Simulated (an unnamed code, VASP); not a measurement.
# In2GaAsP2: VASP beside the unnamed code, part 2 of 2

One calculation is typed for both programs; each brings its own data sets. How far apart do they land? The cell is taken from a series of runs on this material, whose earlier steps may have relaxed, scaled, displaced or heated it; both programs get it as it stands.

VASP 6.6.1 and the unnamed code.

So far. Step 2 (VASP: single point, PBEsol, spin-orbit coupling): The run ends at a pressure of -0.08 GPa, with forces up to 0.022 eV/Å.

### Step 3. The unnamed code: single point, PBEsol, spin-orbit coupling

Level of this step: the unnamed code beside VASP: Kohn-Sham DFT, plane waves, PBEsol, spin-orbit coupling (unnamed code).

The unnamed code runs on its PAW fully relativistic soft_1 files.

The same cell, functional, mesh and smearing now go to the unnamed code, which takes its cutoff from its data sets.

input.yaml

```yaml
crystal:
  lattice:
    - [4.1050956851, 0.0, 0.0]
    - [0.0, 4.0979990123, 0.0]
    - [0.0, 0.0, 17.4471179195]
  atoms:
    - { symbol: In, position: [0.0, 0.0, 0.0432998252] }
    - { symbol: P, position: [0.5, 0.0, 0.1285604049] }
    - { symbol: In, position: [0.5, 0.5, 0.214242971] }
    - { symbol: P, position: [0.0, 0.5, 0.2995325205] }
    - { symbol: In, position: [0.0, 0.0, 0.3850873542] }
    - { symbol: P, position: [0.5, 0.0, 0.4703928328] }
    - { symbol: In, position: [0.5, 0.5, 0.5558772797] }
    - { symbol: P, position: [0.0, 0.5, 0.6418374433] }
    - { symbol: Ga, position: [0.0, 0.0, 0.7146634203] }
    - { symbol: As, position: [0.5, 0.0, 0.7936238232] }
    - { symbol: Ga, position: [0.5, 0.5, 0.8728798871] }
    - { symbol: As, position: [0.0, 0.5, 0.951137708] }
kpoints:
  mp_grid: { grid: [6, 6, 2] }
  band_path:
    path:
      - [0.0, 0.0, 0.0]
      - [0.5, 0.0, 0.0]
      - [0.5, 0.5, 0.0]
      - [0.0, 0.5, 0.0]
      - [0.0, 0.0, 0.5]
      - [0.5, 0.0, 0.5]
      - [0.5, 0.5, 0.5]
      - [0.0, 0.5, 0.5]
    npoints: 1
hamiltonian:
  xc: pbesol
  pseudopotentials: { kind: paw_fr, paw: { folder: soft_1 }, xc_functional: pbe }
scf:
  occupations: { method: fermi_dirac, width: 0.02 }
  n_extra_bands: 16
magnetization:
  noncollinear: true
  spin_orbit: true
output:
  eigenvalues: true
```

Launch:

```console
$ dft run input.yaml --threads 3 --pin off --max-ram 92160MiB --backend cuda --events-out ev --progress --plain --runs-dir out --devices 1 --max-vram 13GiB
```

Numbers of over 12 decimals in the logs are rounded to 6 here.

The program printed:

```text
scf.n_extra_bands = 16 over 128 filled bands (N_el = 128.0): the run solves 144 bands
GPUs: using 1 of 1 available (devices: 1).
Engine: dft, x86_64-unknown-linux-gnu
Pseudopotentials: kind: paw_fr
Pseudopotential: In, paw, valence charge 13, recommended cutoff 420 eV (normal), soft_1/In.paw
Pseudopotential: P, paw, valence charge 5, recommended cutoff 420 eV (normal), soft_1/P.paw
Pseudopotential: Ga, paw, valence charge 13, recommended cutoff 420 eV (normal), soft_1/Ga.paw
Pseudopotential: As, paw, valence charge 15, recommended cutoff 420 eV (normal), soft_1/As.paw
Functional definition: PBEsol
  exchange = pbesol_x
  correlation = pbesol_c
non-collinear run that drives no moment, with spin-orbit: no starting moment large enough to seed its density (crystal.atoms[].spin), no starting occupations that ask for one, no magnetisation constraint and no magnetic field, so the semilocal B_xc is pinned to zero
device memory: the entry about to start is reckoned to put 8.9 GiB on a device that reports 46.3 GiB free (of which the cap on the GPU budget leaves the run 13.0 GiB)
GPU FFT provider: cuFFT
GPU libraries: cuBLAS 13.8.2, cuFFT 12.4.0, cuSOLVER 12.3.4
Crystal: 12 atoms, lattice volume = 293.507 Å³
Basis set: ecut = 420 eV, 5739 PW (Γ)
Bands: 144, of which v1, the nominal top of the filled ones, is band 128 counted from 1 (127 counted from 0)
Symmetry: 4 space group operations + 4 with time reversal
Magnetic group: BNS 25.58 (UNI 156), of the structure as read, at distance tolerance 6.6e-5 Å
k-points: 32 of 72
Projection manifold: j_resolved (fully-relativistic pseudo-atomic orbitals)
Non-local potential: In, projectors of the file, resolved by j, l = 0: 2, l = 1: 4, l = 2: 4, l = 3: 2
Non-local potential: P, projectors of the file, resolved by j, l = 0: 2, l = 1: 4, l = 2: 2
Non-local potential: Ga, projectors of the file, resolved by j, l = 0: 2, l = 1: 4, l = 2: 6, l = 3: 2
Non-local potential: As, projectors of the file, resolved by j, l = 0: 2, l = 1: 4, l = 2: 6, l = 3: 2
PAW form: soft (Blöchl's): semilocal exchange-correlation on the pseudo side does not see the compensation charge
PAW frozen core: In, regenerated for the run's functional, and the local potential with it (the file was generated under x = pbe(κ = 0.804, μ = 0.219515), c = pbe(β = 0.066725))
PAW frozen core: P, regenerated for the run's functional, and the local potential with it (the file was generated under x = pbe(κ = 0.804, μ = 0.219515), c = pbe(β = 0.066725))
PAW frozen core: Ga, regenerated for the run's functional, and the local potential with it (the file was generated under x = pbe(κ = 0.804, μ = 0.219515), c = pbe(β = 0.066725))
PAW frozen core: As, regenerated for the run's functional, and the local potential with it (the file was generated under x = pbe(κ = 0.804, μ = 0.219515), c = pbe(β = 0.066725))
PAW one-centre angular grid: In, 590 points (default); XC on 64 Gauss nodes
PAW one-centre angular grid: P, 110 points (default); XC on 64 Gauss nodes
PAW one-centre angular grid: Ga, 590 points (default); XC on 64 Gauss nodes
PAW one-centre angular grid: As, 590 points (default); XC on 96 Gauss nodes
Initial density: superposition of atomic densities (chi_scale 0.1, normalization cell, long waves 7 % of neutral atoms (reshape's long-wave potential 1.07 eV rms, cloud 2.61 Å wide))
Initial wavefunctions: pseudopotential atomic-orbital guess
GPU buffer pool allocated for 108000 grid points (all kernels)
GPU transforms: local potential and band sums: pruned to the plane-wave sphere, on 27×27×120
Functional: x = pbesol(κ = 0.804, μ = 0.123457), c = pbesol(β = 0.046)
SCF iter   1: F=—  HF=-42187.319261 eV  |F-HF|=—  |Δ(HF+E_count)|=         —  Δρ=3.62e-2  dr2=1.39e1  dr2_m=0.00e0 (ungated)  ethr=3.10e-3  |M|=0.00e0 ∫|m|=0.00e0 μB  |m|>n=0.0e0 m-floor=0.0e0 τ_xc=0.0e0  β_m=0.30  ⟨swp⟩=7.5  Hψ=24861  notcnv=0  defer=5
preconditioner: auto → Kerker (q_TF=auto, 2.376 Å⁻¹)  [metal: Δε(μ)=0.036 eV  Ē_g=12.512 eV  σ=0.020 eV  W_gap=0.37  n_scr=76 (ndim 8)  ℏωp=22.5 eV  f_vac=0.000  D(μ)=3.44/eV (n_scr^D=8)]
spin=Noncollinear: Kerker preconditioning applied to the charge; magnetization (m_x, m_y, m_z) channels mix plain (no charge-response kernel on spin).
SCF iter   2: F=—  HF=-42186.639427 eV  |F-HF|=—  |Δ(HF+E_count)|=   6.80e-1  Δρ=2.79e-2  dr2=9.63e0  dr2_m=0.00e0 (ungated)  ethr=3.10e-3  |M|=0.00e0 ∫|m|=0.00e0 μB  |m|>n=0.0e0 m-floor=0.0e0 τ_xc=0.0e0  β_m=0.65  ⟨swp⟩=1.2  Hψ=5486  notcnv=0  defer=102
SCF iter   3: F=—  HF=-42185.641358 eV  |F-HF|=—  |Δ(HF+E_count)|=   9.98e-1  Δρ=6.20e-3  dr2=3.20e0  dr2_m=0.00e0 (ungated)  ethr=3.10e-3  |M|=0.00e0 ∫|m|=0.00e0 μB  |m|>n=0.0e0 m-floor=0.0e0 τ_xc=0.0e0  β_m=0.65  ⟨swp⟩=3.0  Hψ=6162  notcnv=0  defer=109
[...]
SCF iter  16: F=—  HF=-42185.259488 eV  |F-HF|=—  |Δ(HF+E_count)|=   1.02e-7  Δρ=3.12e-6  dr2=5.11e-7  dr2_m=0.00e0 (ungated)  ethr=5.47e-10  |M|=0.00e0 ∫|m|=0.00e0 μB  |m|>n=0.0e0 m-floor=0.0e0 τ_xc=0.0e0  β_m=0.82  ⟨swp⟩=2.0  Hψ=8226  notcnv=0  defer=300
SCF iter  17: F=—  HF=-42185.259488 eV  |F-HF|=—  |Δ(HF+E_count)|=   1.63e-8  Δρ=1.88e-6  dr2=3.05e-7  dr2_m=0.00e0 (ungated)  ethr=3.99e-10  |M|=0.00e0 ∫|m|=0.00e0 μB  |m|>n=0.0e0 m-floor=0.0e0 τ_xc=0.0e0  β_m=0.84  ⟨swp⟩=2.0  Hψ=5340  notcnv=0  defer=300
SCF iter  18: F=—  HF=-42185.259488 eV  |F-HF|=—  |Δ(HF+E_count)|=   1.21e-8  Δρ=1.75e-6  dr2=1.02e-7  dr2_m=0.00e0 (ungated)  ethr=2.38e-10  |M|=0.00e0 ∫|m|=0.00e0 μB  |m|>n=0.0e0 m-floor=0.0e0 τ_xc=0.0e0  β_m=0.70  ⟨swp⟩=2.0  Hψ=8042  notcnv=0  defer=300
SCF iter  19: F=-42185.259488 eV  HF=-42185.259488 eV  |F-HF|=2.51e-8  |Δ(HF+E_count)|=   2.08e-8  Δρ=1.09e-6  dr2=3.07e-8  dr2_m=0.00e0 (ungated)  ethr=7.81e-11  |M|=0.00e0 ∫|m|=0.00e0 μB  |m|>n=0.0e0 m-floor=0.0e0 τ_xc=0.0e0  ⟨swp⟩=13.5  Hψ=18282  notcnv=0
SCF 1 converged in 19 iterations: F = -42185.259488 eV  dr2 = 3.07e-8
  greatest PAW one-centre occupation: 0.999 electrons in one spin orbital (limit 2), on the As atom at site 9 (counted from 0), in its partial waves of l = 2
device memory: the entry about to start is reckoned to put 5.1 GiB on a device that reports 45.0 GiB free (of which the cap on the GPU budget leaves the run 13.0 GiB)
NSCF: frozen V_eff on 8 k-points
SCF converged after 19 iterations
Magnetization: |M| = 0.0000 μB,  M = (+0.0000, +0.0000, +0.0000) μB
Absolute magnetization: 0.0000 μB (∫|m|)
  site 0: m = (+0.0000, +0.0000, +0.0000) μB, |m| = 0.0000 μB  (R = 1.05 Å)
  site 1: m = (+0.0000, +0.0000, +0.0000) μB, |m| = 0.0000 μB  (R = 1.05 Å)
  site 2: m = (+0.0000, +0.0000, +0.0000) μB, |m| = 0.0000 μB  (R = 1.05 Å)
  site 3: m = (+0.0000, +0.0000, +0.0000) μB, |m| = 0.0000 μB  (R = 1.05 Å)
  site 4: m = (+0.0000, +0.0000, +0.0000) μB, |m| = 0.0000 μB  (R = 1.05 Å)
  site 5: m = (+0.0000, +0.0000, +0.0000) μB, |m| = 0.0000 μB  (R = 1.05 Å)
  site 6: m = (+0.0000, +0.0000, +0.0000) μB, |m| = 0.0000 μB  (R = 1.05 Å)
  site 7: m = (+0.0000, +0.0000, +0.0000) μB, |m| = 0.0000 μB  (R = 0.99 Å)
  site 8: m = (+0.0000, +0.0000, +0.0000) μB, |m| = 0.0000 μB  (R = 0.99 Å)
  site 9: m = (+0.0000, +0.0000, +0.0000) μB, |m| = 0.0000 μB  (R = 1.02 Å)
  site 10: m = (+0.0000, +0.0000, +0.0000) μB, |m| = 0.0000 μB  (R = 1.02 Å)
  site 11: m = (+0.0000, +0.0000, +0.0000) μB, |m| = 0.0000 μB  (R = 1.02 Å)
Free energy (F): -42185.259488 eV
Harris-Foulkes:  -42185.259488 eV  (|F-HF|=2.51e-8)
Internal energy: -42185.259485 eV  (E = F + TS)
E sigma→0 (E₀):  -42185.259486 eV
Entropy (-TS):   -0.000003 eV (-0.000 meV/atom)
Fermi energy:    7.426923 eV
--- Per-component energies (eV) ---
  E_band       = -877.301691
  E_kinetic    = 1569.623489
  E_local      = -16656.995956  (includes V_loc(G=0)·N_el)
  E_nonlocal   = 478.140488
  E_hartree    = 8389.370286
  E_xc         = -1119.234585
  E_vxc        = -860.304604  (∫ρ·V_xc dr)
  E_paw        = -26584.262286  (= ΣΔE_a)
  E_vpaw       = -2186.515414  (= ΣTr[D̂ρ^β])
  E_aug_tail   = 0.000095  (compensation charges beyond the density's cutoff)
  E_ewald      = -8266.711700
  E_core_change = 4.810684  (= ΣΔE_core)
  E_smearing   = -0.000003  (= −TS)
  E_closure    = 0.000000  (closes the sum)
  Σ components = -42185.259488   (vs F -42185.259488, Δ=0.00e0)
--- Band table (eV; the first three rows and the last of 32) ---
  k-point 0: bands = [... 124 lower, 7.1652, 7.1652, 7.2642, 7.2642, 7.5894, 7.5894, 8.5040, 8.5040, ... 12 higher]
  k-point 1: bands = [... 124 lower, 6.9263, 6.9263, 7.1023, 7.1023, 8.3312, 8.3312, 8.5775, 8.5775, ... 12 higher]
  k-point 2: bands = [... 124 lower, 6.5818, 6.6481, 7.0202, 7.0369, 8.7801, 8.7962, 8.9191, 8.9239, ... 12 higher]
  k-point 31: bands = [... 124 lower, 4.5806, 4.5806, 4.5917, 4.5917, 9.0212, 9.0212, 9.0907, 9.0907, ... 12 higher]
```

Elapsed: 29 s, on 1 × NVIDIA H100 80GB HBM3 (shared by up to 6 runs) with 3 threads of AMD EPYC 7R13 (Zen 3), shared host; peak memory 1.3 GiB.

### Step 4. Comparison

Known differences besides the potentials themselves: spin-orbit coupling enters by fully relativistic files in the unnamed code and inside the spheres in VASP; the data sets hold 128 valence electrons in the unnamed code (on its PAW fully relativistic soft_1 files) and 108 in VASP; the cutoff is 420 eV in the unnamed code and 400 eV in VASP; the unnamed code makes its cores anew for this functional, VASP keeps those of its PBE data sets. Total energies have different zeros and are not compared.

The two programs side by side:

| quantity | unnamed code | VASP | difference |
| --- | --- | --- | --- |
| gap on the k mesh (eV) | 0.325 | 0.327 | -0.002 |

A gap on the mesh is an upper bound, since the band edges may lie between its points.

### Step 5. Summary of results

```json
{
  "difference in gap on the k mesh (single point, PBEsol, spin-orbit coupling)": "-0.0019 eV"
}
```

In words: The difference in gap on the k mesh is -0.0019 eV (single point, PBEsol, spin-orbit coupling), within the 0.08 eV picked in this series as the mark of a large difference. The data sets hold unlike numbers of valence electrons (128 in the unnamed code and 108 in VASP), so part of the differences may come from the potentials. How closely two codes agree says nothing of how well the functional describes the real material.

[Lines on the potential files, build, host, timing and source positions are cut from VASP's logs without a mark.]

[Logs are printed without paths, hosts, clocks, repeated set-up lines and the standing remarks that a program may print on its own settings, such as how far it seeks lower states.]

[Hosts, paths, dates, database ids (printed as entryN), source tags and the programs' standing remarks are cut or masked in the printed files.]

[VASP runs that did not converge can be left out without a line of their own.]
